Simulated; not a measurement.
The calculation used DFT PBE, scalar-relativistic, plane waves, PAW. All cells share a 420 eV cutoff and Γ-centred k meshes spaced at most about 0.3 Å⁻¹ (2π included). No spin polarisation.

All energies are static (0 K, no zero-point motion).

Task: Order these relaxed structures of SnPb₂O₃ by energy, lowest first, with the energy over the lowest of them.
A.

```xyz
6
Lattice="3.4671 0.0000 0.0000 0.0000 3.4671 0.0000 0.0000 0.0000 9.7702" Properties=species:S:1:pos:R:3 pbc="T T T"
Sn    0.0000    0.0000    0.0000
Pb    0.0000    1.7335    6.3098
Pb    1.7335    0.0000    3.4605
O     0.0000    1.7335    4.0330
O     1.7335    0.0000    5.7372
O     1.7335    1.7335    0.0000
```

B.

```xyz
6
Lattice="3.6886 0.0000 0.0000 -1.8443 3.1944 0.0000 0.0000 0.0000 9.0233" Properties=species:S:1:pos:R:3 pbc="T T T"
Sn    0.0000    0.0000    0.0000
Pb    0.0000    2.1296    2.9835
Pb    1.8443    1.0648    6.0398
O     0.0000    2.1296    7.6004
O     1.8443    1.0648    1.4230
O     0.0000    0.0000    4.5117
```

Result: A (0 meV/atom), B (11 meV/atom). Forms: A P-4m2; B P-3m1. Counting O atoms around Pb and Sn (those within 1.25 times the shortest such distance or 1.15 times the sum of covalent radii, 1.27 where that leaves under three; a plus sign parts nearer from farther groups; the shortest distance is added where it exceeds 1.18 times the sum of covalent radii): A has Sn 4 from 2.5 Å, Pb 1+4; B has Sn 6 from 2.6 Å, Pb 6 from 2.6 Å. Both come from invented guesses. The lowest form computed isn't among them: it has space group P4mm (No. 99), 21.3 Å³/atom and lies 268 meV/atom below the best shown.

No dispersion correction is applied, so the spacing and binding between layers, chains or molecules are poorly described (P-4m2), and this can change margins and order among such cells. These runs have no spin–orbit coupling, which can matter for Pb. Cells relaxed within their symmetry can be saddle points. Some structure types and database cells were kept out of the candidates from the start, so a known form may be missing.
